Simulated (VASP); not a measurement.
# CdS: RPA energy, by functional

CdS, F-43m (no. 216), 2 atoms in the cell.

| Functional | RPA correlation energy, extrapolated (eV) | RPA correlation energy without the interpolated long-wave part (eV) | Correlation energy at the largest cutoff (eV) | Total energy with exact exchange and no correlation (eV) | Total energy in the RPA (eV) | Time (s) |
|---|---|---|---|---|---|---|
| PBE | -24.065 | -23.907 | -22.450 | -11.765 | -35.830 | 98 |
| PBEsol | -24.154 | -23.992 | -22.547 | -11.669 | -35.822 | 100 |
| r2SCAN | -23.169 | -23.021 | -21.602 | -12.012 | -35.181 | 116 |
| HSE06 | -22.455 | -22.318 | -20.908 | -12.139 | -34.595 | 221 |
| PBE0 | -22.068 | -21.935 | -20.535 | -12.136 | -34.203 | 150 |
| HF | -17.826 | -17.740 | -16.484 | -12.519 | -30.344 | 214 |

Limits: The cell's absolute correlation energy isn't converged; only differences at like settings carry meaning.

## Input of the first row

INCAR.step1:
```
SYSTEM = CdS
  ALGO = Normal
  EDIFF = 1E-8
  ENCUT = 300
  GGA = PE
  ISMEAR = 0
  LASPH = .True.
  LCHARG = .False.
  LREAL = .False.
  LWAVE = .True.
  PREC = Accurate
  SIGMA = 0.05
```

INCAR.step2, as INCAR.step1 but for:
```
- ALGO = Normal
- LWAVE = .True.
+ AEXX = 1.0
+ AGGAC = 0.0
+ ALDAC = 0.0
+ ALGO = Eigenval
+ HFRCUT = -1
+ LHFCALC = .True.
+ LWAVE = .False.
+ NELM = 1
+ PRECFOCK = Fast
```

INCAR.step3:
```
SYSTEM = CdS
  ALGO = Exact
  EDIFF = 1E-8
  ENCUT = 300
  GGA = PE
  ISMEAR = 0
  LASPH = .True.
  LCHARG = .False.
  LREAL = .False.
  LWAVE = .True.
  NBANDS = 589
  NELM = 1
  PREC = Accurate
  SIGMA = 0.05
```

INCAR.step4:
```
SYSTEM = CdS
  ALGO = ACFDT
  EDIFF = 1E-8
  ENCUT = 300
  ESF_SPLINES = .True.
  GGA = PE
  ISMEAR = 0
  LASPH = .True.
  LCHARG = .False.
  LREAL = .False.
  LWAVE = .False.
  NBANDS = 592
  NOMEGA = 12
  PREC = Accurate
  PRECFOCK = Fast
  SIGMA = 0.05
```

KPOINTS:
```
k-points
0
Gamma
  3 3 3
```

POSCAR:
```
CdS
1.0
    0.0000000000      2.9165000000      2.9165000000
    2.9165000000      0.0000000000      2.9165000000
    2.9165000000      2.9165000000      0.0000000000
Cd S
1 1
Direct
    0.0000000000      0.0000000000      0.0000000000
    0.7500000000      0.7500000000      0.7500000000
```

Commands (each step's output is kept before the next begins):
```
cat potpaw_PBE.64/Cd_GW/POTCAR potpaw_PBE.64/S_GW/POTCAR > POTCAR
cp INCAR.step1 INCAR
mpirun -np 4 vasp_std > vasp.out
cp INCAR.step2 INCAR
mpirun -np 4 vasp_std > vasp.out
cp INCAR.step3 INCAR
mpirun -np 4 vasp_std > vasp.out
cp INCAR.step4 INCAR
mpirun -np 4 vasp_std > vasp.out
```

Changes of row 3 against the first:
```
(steps 1 and 3)
- GGA = PE
+ METAGGA = R2SCAN
+ LMIXTAU = True
```

VASP 6.6.1 took 98 s on 4 cores (Intel Xeon Platinum 8488C (Sapphire Rapids)), a shared host.
